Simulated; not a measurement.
**Course of a relaxation: LaNbO**

Recipe of this trial structure of LaNbO: random cell by space group and Wyckoff sites (P4mm, No. 99). The dimensions are guesses.

```yaml
crystal:
  lattice:
    - [3.13449, 0.00000, 0.00000]
    - [0.00000, 3.13449, 0.00000]
    - [0.00000, 0.00000, 6.16558]
  atoms:
    - { symbol: La, position: [0.00000, 0.00000, 0.91135] }
    - { symbol: Nb, position: [0.00000, 0.00000, 0.38198] }
    - { symbol: O, position: [0.50000, 0.50000, 0.67868] }
```

The calculation used DFT PBE, scalar-relativistic, plane waves, PAW. Cutoff 420 eV, Gaussian smearing, Γ-centred meshes. Cell and atoms relax first on a coarse mesh and then on a finer one. In between, the cell is made exact in the group found at 0.06 Å. In metals the finer mesh still leaves noise of several meV/atom or more. The steps can't lower the symmetry of their start. No spin polarisation.

Steps on the 6×6×4 mesh (3 atoms, 16 steps). The free energy counts from the last step; the plane-wave basis is renewed at times, which shifts energy and pressure.

| step | ΔF (meV/atom) | V (Å³/atom) | P (GPa) | largest force component (eV/Å) |
| --- | --- | --- | --- | --- |
| 1 | 265.7 | 20.19 | -9.89 | 1.658 |
| 2 | 260.5 | 18.14 | 6.73 | 2.883 |
| 3 | 174.9 | 17.81 | 1.53 | 1.048 |
| 4 | 160.9 | 18.35 | -0.90 | 0.198 |
| 5 | 158.9 | 18.20 | -0.45 | 0.248 |
| 6 | 122.4 | 16.52 | 5.65 | 0.946 |
| 7 | 86.9 | 15.69 | 12.05 | 1.020 |
| 8 | 20.2 | 17.90 | -4.63 | 0.624 |
| 9 | 8.1 | 17.43 | 2.99 | 0.350 |
| 10 | 158.7 | 19.31 | -5.83 | 1.741 |
| 11 | -0.7 | 17.59 | 0.01 | 0.086 |
| 12 | -1.4 | 17.49 | -0.11 | 0.154 |
| 13 | -1.8 | 17.48 | -0.19 | 0.025 |
| 14 | 0.1 | 17.48 | -0.40 | 0.025 |
| 15 | -0.1 | 17.40 | 0.07 | 0.008 |
| 16 | 0.0 | 17.40 | 0.06 | 0.009 |

The relaxed structure, after a last relaxation on the converged mesh:

Space group P4mm (No. 99). a = 2.978 Å, b = 2.978 Å, c = 5.904 Å, α = 90.00°, β = 90.00°, γ = 90.00°
| atom | site | symmetry | x | y | z |
| --- | --- | --- | --- | --- | --- |
| La | 1a | 4mm | 0.0000 | 0.0000 | 0.9680 |
| Nb | 1a | 4mm | 0.0000 | 0.0000 | 0.4322 |
| O | 1b | 4mm | 0.5000 | 0.5000 | 0.5718 |

The symmetry stays P4mm (No. 99). The volume per atom shrinks by 13.6 %, from 20.2 to 17.4 Å³. The shortest distance goes from 2.64 Å (La–O) to 2.26 Å (Nb–O). The energy falls by about 0.26 eV/atom (the start's value is from the coarse mesh). La has 1 Nb at 2.74 Å, 4 La at 2.98 Å, 4 O at 3.15 Å, 1 Nb at 3.16 Å, 4 Nb at 4.05 Å, 4 O at 4.14 Å and 4 La at 4.21 Å; around Nb lie 4 O at 2.26 Å, 1 La at 2.74 Å, 4 Nb at 2.98 Å, 1 La at 3.16 Å and 4 La at 4.05 Å; O has 4 Nb at 2.26 Å, 4 O at 2.98 Å and 4 La at 3.15 Å.

- Volume per atom: 17.45 Å³
- Density: 7.86 g/cm³
- Energy over the elements: −0.68 eV/atom
- Gap on the 16×16×8 mesh of the 3-atom cell: 0 eV (a metal)

The zero of energy is the elements' standard structures at the same level (O₂ as a molecule); no fitted shifts are applied.

The last run used Gaussian smearing of 0.10 eV. The cell is a metal run without spin; a magnetic state may lie lower. Symmetry constrained the relaxation, so the result can be a saddle point. In all, the 3 runs took 8 min on 1 thread of AMD EPYC (Zen 3), on a shared host. Another cell of LaNbO relaxed alike, in P4/nmm, lies 1.04 eV/atom lower, so this cell isn't the stable form at this level.
